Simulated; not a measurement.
**PbFCl-type ThSO**

Method: PBEsol, scalar-relativistic; no spin polarisation; PAW, 420 eV, 6×6×4 k-mesh; PAW files: the program's generated set soft_2.

```
Th O S
1.0
     3.93659    0.00000    0.00000
     0.00000    3.93659    0.00000
     0.00000    0.00000    6.69523
Th O S
2 2 2
Cartesian
  1.9683 0.0000 1.3412
  0.0000 1.9683 5.3541
  0.0000 0.0000 0.0000
  1.9683 1.9683 0.0000
  1.9683 0.0000 4.2727
  0.0000 1.9683 2.4226
```

The start was a prototype's sites filled with these elements; the Crystallography Open Database holds the compound in this structure.

(1) What is the high-frequency dielectric tensor ε∞ (density-functional perturbation theory, local fields included)?

(2) What is the static dielectric tensor, the lattice's part included?

(3) Where do the optical modes lie for q → 0 along (0.00, 0.00, 1.00), with the long-range field?

(4) Where do the optical modes lie for q → 0 along (0.00, 1.00, 0.00), with the long-range field?

Answers:

(1) 
```
7.75 0.00 0.00
0.00 7.75 0.00
0.00 0.00 7.21
```

(2) 
```
26.59  0.00  0.00
 0.00 26.59  0.00
 0.00  0.00 20.78
```

(3) 95 (×2), 171, 178 (×2), 223 (×2), 279, 306, 307 (×2), 348, 446 (×2), 573 cm⁻¹.

(4) 95 (×2), 171, 178, 215, 223 (×2), 232, 279, 307, 348, 438, 446 (×2), 479 cm⁻¹.

The principal values of ε∞, 7.21, 7.75, give refractive indices of 2.69, 2.78 below the gap, so the crystal is birefringent.

The mean Born charge of Th is 5.83 against a formal +4. It exceeds the formal charge because moving the ion changes its mixing with the anions' p states, and electrons flow along the bond.

Semilocal functionals make the gap too small and so ε∞ somewhat too large. Spin–orbit coupling, which matters for such heavy elements, is left out. The program warned that the mesh may be too coarse for the response to a field.

The lattice, not the electrons, supplies most of the static dielectric response in both directions, and it also makes the static tensor more anisotropic than the electronic one. The reason lies in the polar modes. Within the layers the transverse modes are at 178 and 307 cm⁻¹, whereas along the tetragonal axis they are at 215 and 479 cm⁻¹, an assignment supported by the ratios of static to high-frequency permittivity. Since a mode's contribution scales with the inverse square of its frequency, the softer in-plane displacements favour the larger in-plane constant. The long-range field raises the axial pair to 306 and 573 cm⁻¹, as expected for strongly polar vibrations carrying large dynamical charges. The uppermost branches probably involve mainly oxygen, which is light and tightly bound to thorium, with sulfur contributing more at intermediate frequencies. The smaller index along the axis makes the crystal optically uniaxial negative. The real optical frequencies show no zone-centre instability, but leave open distortions that enlarge the cell.

Timing: the PBEsol phonon run behind this needed 69 s of wall time on 4 threads of Arm Neoverse V1, with a peak memory of 1.2 GiB. Launch command: `dft run input.yaml --threads 4 --pin off --max-ram 8192MiB --backend cpu --events-out ev --progress --plain --runs-dir out`. The host was shared, and the program was a development build.
